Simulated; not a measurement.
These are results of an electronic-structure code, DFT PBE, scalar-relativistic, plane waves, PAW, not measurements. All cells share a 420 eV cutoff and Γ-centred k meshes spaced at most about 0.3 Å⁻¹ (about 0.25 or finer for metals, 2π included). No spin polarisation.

Temperature and zero-point effects are left out.

Two relaxed structures of Te₂Mo₂Pt:

A.

```xyz
5
Lattice="4.0845 0.0000 0.0000 -2.0423 3.5373 0.0000 0.0000 0.0000 8.9719" Properties=species:S:1:pos:R:3 pbc="T T T"
Te    2.0423    1.1791    7.2284
Te    2.0423    1.1791    1.7434
Mo    0.0000    0.0000    3.2496
Mo    0.0000    0.0000    5.7223
Pt    2.0423    1.1791    4.4859
```

B.

```xyz
5
Lattice="4.4644 0.0000 0.0000 -2.2322 3.8663 0.0000 0.0000 0.0000 7.6488" Properties=species:S:1:pos:R:3 pbc="T T T"
Te    0.0000    2.5775    5.6048
Te    2.2322    1.2888    2.0440
Mo    0.0000    2.5775    0.6629
Mo    2.2322    1.2888    6.9859
Pt    0.0000    0.0000    0.0000
```

Question: Which would you expect to be lower, and how large is the difference?

Answer: A is lower, by 44 meV/atom. A has space group P-6m2 (No. 187), 25.9 Å³/atom and no gap on its mesh; B has space group P-3m1 (No. 164), 26.4 Å³/atom and no gap. Counting Te atoms around Mo and Pt (those within 1.25 times the shortest such distance or 1.15 times the sum of covalent radii, 1.27 where that leaves under three; the shortest distance is added where it exceeds 1.18 times the sum of covalent radii), A has Mo 3, Pt 2 and B has Mo 4, Pt 6 from 3.3 Å. Even the lower one lies +0.07 eV/atom against the reference forms of the elements (uncorrected), so neither is stable at this level. In A, Te has 1 Pt at 2.74 Å and 3 Mo at 2.80 Å; Mo has 1 Mo at 2.47 Å, 3 Pt at 2.66 Å and 3 Te at 2.80 Å; Pt is surrounded by 6 Mo at 2.66 Å and 2 Te at 2.74 Å. In B, Te is surrounded by 1 Mo at 2.71 Å, 3 Mo at 2.92 Å and 3 Pt at 3.29 Å; Mo is surrounded by 3 Pt at 2.66 Å, 1 Te at 2.71 Å, 3 Mo at 2.90 Å and 3 Te at 2.92 Å; Pt is surrounded by 6 Mo at 2.66 Å and 6 Te at 3.29 Å. Both come from invented guesses.

Weakly bound directions are ill-defined at this level, which has no dispersion term (P-3m1), and this can change margins and order among such cells. Spin–orbit coupling, which can matter for Pt and Te, is left out. Cells relaxed within their symmetry can be saddle points.
